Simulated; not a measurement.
**Perovskite CaTiO3, cell of 5 atoms**

Aim: the perfect cell at several levels of theory (PBEsol, HSE06 and r²SCAN), as the reference that defects and stacks are counted from.

Program: unnamed code, PAW, plane waves. These are calculated values, not measurements.

**1. The system as built**

5 atoms (1 Ca, 1 Ti, 3 O); a = 3.841 Å, b = 3.841 Å, c = 3.841 Å, α = 90.00°, β = 90.00°, γ = 90.00°.

Steps to follow: (2) PBEsol single point at a 6×6×6 mesh, on 7 threads of Arm Neoverse-V2; (3) HSE06 single point at a 6×6×6 mesh, on 7 threads of Arm Neoverse-V2; (4) r²SCAN single point at a 6×6×6 mesh, on 7 threads of Arm Neoverse-V2.

**2. PBEsol single point**

in.yaml

```yaml
crystal:
  lattice:
    - [3.841307, 0.000000, 0.000000]
    - [0.000000, 3.841307, 0.000000]
    - [0.000000, 0.000000, 3.841307]
  atoms:
    - { symbol: Ca, position: [0.000000, 0.000000, 0.000000] }
    - { symbol: Ti, position: [0.500000, 0.500000, 0.500000] }
    - { symbol: O, position: [0.500000, 0.500000, 0.000000] }
    - { symbol: O, position: [0.000000, 0.500000, 0.500000] }
    - { symbol: O, position: [0.500000, 0.000000, 0.500000] }
kpoints:
  mp_grid: { grid: [6, 6, 6] }
  band_path: { path: [VBM, CBM], npoints: 2 }
hamiltonian:
  xc: pbesol
scf:
  occupations: { method: fermi_dirac, width: 0.01 }
output:
  forces: true
  eigenvalues: true
  stress: true
  populations: true
```

On the command line:

```sh
> dft run in.yaml --threads 7 --pin off --max-ram 13300MiB --runs-dir r --events-out ev --progress --plain
```

Only the run's report was kept, not its log:

| item | value |
| --- | --- |
| plane waves | 1141 |
| k points | 20 |
| bands | 25 |
| electrons | 40 |
| SCF iterations | 6 |
| free energy (eV) | -5958.3981 |
| E at zero smearing (eV) | -5958.3981 |
| Fermi energy (eV) | 10.375 |
| largest force (eV/Å) | 0.000 on atom 1 |
| pressure (GPa) | -0.04 |

Wall time 1.9 s (7 threads of Arm Neoverse-V2, shared host); peak memory 0.53 GiB.

Top filled level 9.431 eV, lowest empty level 11.318 eV: 1.89 eV apart at a 6×6×6 mesh.

Between the zone's band edges, which the band path joins, the gap is 1.888 eV.

**3. Single point with HSE06**

Edit in.yaml of step 2 so:

```diff
@@ -15,3 +15,3 @@
 hamiltonian:
-  xc: pbesol
+  xc: hse06
 scf:
@@ -21,3 +21,2 @@
   eigenvalues: true
-  stress: true
   populations: true
```

On the command line:

```sh
> dft run in.yaml --threads 7 --pin off --max-ram 13300MiB --runs-dir r --events-out ev --progress --plain
```

Output:

```text
Pseudopotentials: kind: paw
Functional definition: HSE06
  parameter a = 0.25
  parameter omega = 0.11/bohr
  exchange = pbe_x - a*pbe_x_sr(omega) + a*exact_x_sr(omega)
  correlation = pbe_c
Crystal: 5 atoms, lattice volume = 56.681 Å³
Basis set: ecut = 420 eV, 1141 PW (Γ), exchange–correlation on 54×54×54 points (8 copies of the dense FFT grid, shifted against one another)
Bands: 25, of which v1, the nominal top of the filled ones, is band 20 counted from 1 (19 counted from 0)
Symmetry: 48 space group operations
Space group: Pm-3m (ITA 221), of the structure as read, at distance tolerance 3.8e-5 Å
k-points: 20 of 216
Non-local potential: Ca, projectors of the file, l = 0: 3, l = 1: 2, l = 2: 2
Non-local potential: Ti, projectors of the file, l = 0: 3, l = 1: 2, l = 2: 3, l = 3: 1
Non-local potential: O, projectors of the file, l = 0: 2, l = 1: 2, l = 2: 1
PAW form: soft (Blöchl's): semilocal exchange-correlation on the pseudo side does not see the compensation charge
PAW frozen core: Ca, regenerated for the run's functional, and the local potential with it (the file was generated under x = pbe(κ = 0.804, μ = 0.2195149727645171), c = pbe(β = 0.06672455060314922))
PAW frozen core: Ti, regenerated for the run's functional, and the local potential with it (the file was generated under x = pbe(κ = 0.804, μ = 0.2195149727645171), c = pbe(β = 0.06672455060314922))
PAW frozen core: O, regenerated for the run's functional, and the local potential with it (the file was generated under x = pbe(κ = 0.804, μ = 0.2195149727645171), c = pbe(β = 0.06672455060314922))
PAW one-centre angular grid: Ca, 110 points (default); XC on 64 Gauss nodes
PAW one-centre angular grid: Ti, 590 points (default); XC on 64 Gauss nodes
PAW one-centre angular grid: O, 110 points (default); XC on 96 Gauss nodes
Initial density: superposition of atomic densities (neutral atoms: chi_scale 0, normalization atom), corrected by the library's trained network
Initial wavefunctions: pseudopotential atomic-orbital guess
Functional: x = pbe(κ = 0.804, μ = 0.2195149727645171), c = pbe(β = 0.06672455060314922), warm-up for x = pbe(κ = 0.804, μ = 0.2195149727645171) + 0.25 (exact − pbe) at short range (hse, ω = 0.20786987370883472 Å⁻¹), c = pbe(β = 0.06672455060314922); HSE06 as pw.x's `hse` composes it (authors' and Libxc's form: `xc: wpbeh`)
SCF iter   1: F=—  HF=-6026.796125 eV  |F-HF|=—  |Δ(HF+E_count)|=         —  Δρ=1.98e-3  dr2=1.07e-3  ethr=1.77e-3  ⟨swp⟩=12.4  Hψ=2379  notcnv=2
preconditioner: auto → none  [insulator: Δε(μ)=1.927 eV  Ē_g=13.469 eV  σ=0.010 eV  W_gap=1.00  n_scr=18 (ndim 8)  ℏωp=27.0 eV  f_vac=0.001  D(μ)=0.00/eV (n_scr^D=0)]
SCF iter   2: F=-6026.797380 eV  HF=-6026.797362 eV  |F-HF|=1.80e-5  |Δ(HF+E_count)|=   1.24e-3  Δρ=8.79e-4  dr2=2.01e-4  ethr=2.68e-6  ⟨swp⟩=7.2  Hψ=1915  notcnv=0  defer=29
SCF 1 stopped early in 2 iterations: F = -6026.797380 eV  dr2 = 2.01e-4
Initial density: handed on by an earlier stage of this run
Initial wavefunctions: those handed on with the density
Functional: x = pbe(κ = 0.804, μ = 0.2195149727645171) + 0.25 (exact − pbe) at short range (hse, ω = 0.20786987370883472 Å⁻¹), c = pbe(β = 0.06672455060314922); HSE06 as pw.x's `hse` composes it (authors' and Libxc's form: `xc: wpbeh`)
Exchange kernel: α = 0.2500, screened, ω = 0.2079 Å⁻¹, Wigner–Seitz truncation, v(0) = 1046.6530 eV·Å³, q-mesh 6×6×6, nearest image of the exchange supercell L = 23.05 Å, pair-density grid 20×20×20, without the augmentation charges, whose exchange is taken in its separable form by FFT convolution over the k-point mesh (sized by the pseudopotential files, 25×25×25 at the most), smooth part of the e [...]
Frozen-core exchange: fock
SCF iter   1: F=—  HF=-6026.886568 eV  |F-HF|=—  |Δ(HF+E_count)|=         —  Δρ=2.56e-2  dr2=5.34e-1  ethr=5.03e-6  ⟨swp⟩=7.7  Hψ=2436  notcnv=0
preconditioner: auto → none  [insulator: Δε(μ)=4.189 eV  Ē_g=16.429 eV  σ=0.010 eV  W_gap=1.00  n_scr=18 (ndim 8)  ℏωp=27.0 eV  f_vac=0.001  D(μ)=0.00/eV (n_scr^D=0)]
SCF iter   2: F=—  HF=-6026.802530 eV  |F-HF|=—  |Δ(HF+E_count)|=   8.40e-2  Δρ=2.33e-2  dr2=3.09e-1  ethr=5.03e-6  ⟨swp⟩=8.3  Hψ=2356  notcnv=0  defer=11
SCF iter   3: F=—  HF=-6026.736535 eV  |F-HF|=—  |Δ(HF+E_count)|=   6.60e-2  Δρ=3.74e-3  dr2=9.70e-3  ethr=5.03e-6  ⟨swp⟩=6.7  Hψ=2111  notcnv=0
SCF iter   4: F=—  HF=-6026.766790 eV  |F-HF|=—  |Δ(HF+E_count)|=   3.03e-2  Δρ=2.84e-3  dr2=6.12e-3  ethr=5.03e-6  ⟨swp⟩=5.1  Hψ=1791  notcnv=0  defer=2
iter 5 solved again at ethr=2.03e-7 eV; its pass at ethr=5.03e-6 eV (dr2=8.13e-5 eV) is discarded
SCF iter   5: F=—  HF=-6026.765105 eV  |F-HF|=—  |Δ(HF+E_count)|=   1.69e-3  Δρ=6.32e-4  dr2=1.12e-4  ethr=2.03e-7  ⟨swp⟩=3.0  Hψ=2427  notcnv=0  defer=2
SCF iter   6: F=-6026.765514 eV  HF=-6026.765522 eV  |F-HF|=8.00e-6  |Δ(HF+E_count)|=   4.17e-4  Δρ=1.83e-4  dr2=1.50e-5  ethr=2.03e-7  ⟨swp⟩=4.3  Hψ=1575  notcnv=0  defer=2
SCF 2 stopped early in 6 iterations: F = -6026.765514 eV  dr2 = 1.50e-5
hybrid outer 1: dexx = +3.532e-2 eV, tail = 1.25e-4 eV
SCF iter   1: F=—  HF=-6026.764796 eV  |F-HF|=—  |Δ(HF+E_count)|=         —  Δρ=1.43e-4  dr2=9.72e-6  ethr=1.56e-6  ⟨swp⟩=5.8  Hψ=1205  notcnv=0
preconditioner: auto → none  [insulator: Δε(μ)=3.433 eV  Ē_g=15.899 eV  σ=0.010 eV  W_gap=1.00  n_scr=18 (ndim 8)  ℏωp=27.0 eV  f_vac=0.001  D(μ)=0.00/eV (n_scr^D=0)]
SCF iter   2: F=—  HF=-6026.764794 eV  |F-HF|=—  |Δ(HF+E_count)|=   1.91e-6  Δρ=3.21e-5  dr2=4.70e-7  ethr=2.29e-8  ⟨swp⟩=3.8  Hψ=1166  notcnv=0
SCF iter   3: F=—  HF=-6026.764796 eV  |F-HF|=—  |Δ(HF+E_count)|=   2.48e-6  Δρ=2.26e-5  dr2=2.34e-7  ethr=6.68e-10  ⟨swp⟩=5.0  Hψ=1611  notcnv=0  defer=6
SCF iter   4: F=-6026.764796 eV  HF=-6026.764796 eV  |F-HF|=1.38e-8  |Δ(HF+E_count)|=   7.26e-8  Δρ=4.66e-6  dr2=2.08e-8  ethr=5.74e-10  ⟨swp⟩=3.1  Hψ=1164  notcnv=0  defer=1
SCF 3 converged in 4 iterations: F = -6026.764796 eV  dr2 = 2.08e-8
  Residual-converged pass: ⟨swp⟩=2.9  Hψ=1070  notcnv=0  max |occ|·‖R‖ = 6.5e-6 eV (tolerance 6.7e-6 eV)  dr2=1.92e-8  dr2_onsite=9.95e-10  max |Δocc| = 0.0e0
[... from here the SCF cycle lines were not kept, up to the last twenty ...]
hybrid outer 2: dexx = +2.398e-6 eV, tail = 8.66e-8 eV, Δε = 4.38e-3 eV (about 1.40e-4 eV left of the loop's levels)
NSCF: frozen V_eff on 20 k-points
NSCF: frozen V_eff on 20 k-points
NSCF: frozen V_eff on 20 k-points
NSCF: frozen V_eff on 20 k-points
NSCF: frozen V_eff on 4 k-points
NSCF: frozen V_eff on 6 k-points
NSCF: frozen V_eff on 6 k-points
NSCF: frozen V_eff on 6 k-points
NSCF: frozen V_eff on 6 k-points
NSCF: frozen V_eff on 3 k-points
NSCF: frozen V_eff on 3 k-points
hybrid SCF converged: 2 outer / 10 inner (+2 warm-up), last move |dexx| = 2.40e-6 eV, tail = 8.66e-8 eV
Stability not checked: this state was not tested for a lower state beside it, because the functional holds exact exchange (a hybrid, or Hartree-Fock), whose exchange loop this test does not read (fock_operator; see scf.lower_state_search)
Free energy (F): -6026.764796 eV
Harris-Foulkes:  -6026.764796 eV  (|F-HF|=1.38e-8)
Internal energy: -6026.764796 eV  (E = F + TS)
E sigma→0 (E₀):  -6026.764796 eV
Fermi energy:    10.298064 eV
--- Per-component energies (eV) ---
  E_band       = -361.673958
  E_kinetic    = 1083.630378
  E_local      = -2425.743525  (includes V_loc(G=0)·N_el)
  E_nonlocal   = 202.168534
  E_hartree    = 890.380852
  E_xc         = -369.459391
  E_vxc        = -462.619333  (∫ρ·V_xc dr)
  E_exx        = -127.084521  (= α·E_x^exact, valence–valence)
  E_paw        = -2341.017337  (= ΣΔE_a)
  E_vpaw       = -285.707019  (= ΣTr[D̂ρ^β])
  E_aug_tail   = 0.007485  (compensation charges beyond the density's cutoff)
  E_ewald      = -2939.243141
  E_core_change = -0.404143  (= ΣΔE_core)
  E_smearing   = -0.000000  (= −TS)
  E_closure    = 0.000012  (closes the sum)
  Σ components = -6026.764796   (vs F -6026.764796, Δ=9.09e-13)
--- Forces (eV/Å), atoms counted from 1 ---
  atom   1  Ca     0.00000000    -0.00000000     0.00000000
  atom   2  Ti     0.00000000     0.00000000     0.00000000
  atom   3  O      0.00000000     0.00000000    -0.00000000
  atom   4  O      0.00000000    -0.00000000    -0.00000000
  atom   5  O      0.00000000    -0.00000000    -0.00000000
  max |Σ_I F_I| component: 6.31e-29 eV/Å
--- Band table (eV; the first three rows and the last of 20) ---
  k-point 0: bands = ["-51.9801", "-33.3058", "-26.6310", "-26.6310", "-26.6310", "-12.7955", "-12.7955", "-12.7955", "-10.8450", "-9.6640", "-9.6640", "5.0902", "5.0902", "5.0902", "7.2594", "7.2594", "7.2594", "8.0809", "8.0809", "8.0809", "12.0119", "12.0119", "12.0119", "14.6424", "14.6424"]
  k-point 1: bands = ["-51.9796", "-33.3041", "-26.6541", "-26.6295", "-26.6295", "-12.8974", "-12.7917", "-12.7917", "-10.6395", "-9.6531", "-9.5610", "4.7542", "5.1141", "5.1141", "6.9035", "6.9035", "7.0328", "7.2039", "7.9432", "7.9432", "12.0638", "12.6445", "12.6445", "14.6758", "15.3418"]
  k-point 2: bands = ["-51.9788", "-33.3008", "-26.6999", "-26.6265", "-26.6265", "-13.0731", "-12.7841", "-12.7841", "-10.2401", "-9.6310", "-9.3471", "3.9895", "5.2232", "5.2232", "5.9933", "6.1901", "6.1901", "6.6258", "7.8058", "7.8058", "12.1728", "13.7607", "13.7607", "14.6992", "16.2248"]
  k-point 19: bands = ["-51.9751", "-33.2845", "-26.7118", "-26.7118", "-26.7118", "-12.8857", "-12.8857", "-12.8857", "-9.1507", "-9.1507", "-9.1507", "3.2863", "3.7130", "3.7130", "3.7130", "3.7130", "3.7130", "8.5828", "8.5828", "8.5828", "15.1185", "15.1185", "15.1185", "16.3381", "16.3381"]
--- Löwdin populations: 5 sites ---
  site symbol       q [e]
     0     Ca      8.2775
     1     Ti     10.6266
     2      O      6.9284
     3      O      6.9284
     4      O      6.9284
  spilling = 0.007764 (of n_electrons = 40.000000)
```

Wall time 6 min (7 threads of Arm Neoverse-V2, shared host); peak memory 2.6 GiB.

Top filled level 8.583 eV, lowest empty level 12.012 eV: 3.43 eV apart at a 6×6×6 mesh.

Between the zone's band edges, which the band path joins, the gap is 3.429 eV.

**4. r²SCAN on the same atoms**

Edit in.yaml of step 3 so:

```diff
@@ -15,3 +15,3 @@
 hamiltonian:
-  xc: hse06
+  xc: r2scan
 scf:
```

On the command line:

```sh
> dft run in.yaml --threads 7 --pin off --max-ram 13300MiB --runs-dir r --events-out ev --progress --plain
```

From the report of the run (the log itself wasn't saved):

| item | value |
| --- | --- |
| plane waves | 1419 |
| k points | 20 |
| bands | 25 |
| electrons | 40 |
| SCF iterations | 7 |
| free energy (eV) | -6040.9108 |
| E at zero smearing (eV) | -6040.9108 |
| Fermi energy (eV) | 10.415 |
| largest force (eV/Å) | 0.000 on atom 1 |

Run time: 1.8 s. Hardware: 7 threads of Arm Neoverse-V2, shared host; peak memory 0.64 GiB.

Spacing of the frontier levels at a 6×6×6 mesh: 2.34 eV (9.243 to 11.585 eV).

Between the zone's band edges, which the band path joins, the gap is 2.342 eV.

**5. Results**

| level | time | top filled to lowest empty (eV) | gap over the zone (eV) | energy (eV/atom) | pressure (GPa) |
| --- | --- | --- | --- | --- | --- |
| PBEsol | 1.9 s (7 CPU threads) | 1.89 | 1.89 | -1191.6796 | -0.04 |
| HSE06 | 6 min (7 CPU threads) | 3.43 | 3.43 | -1205.3530 | - |
| r²SCAN | 1.8 s (7 CPU threads) | 2.34 | 2.34 | -1208.1822 | - |

At the same k points, PBEsol gives a spacing 1.54 eV smaller and r²SCAN gives a spacing 1.09 eV smaller than the 3.43 eV of HSE06.
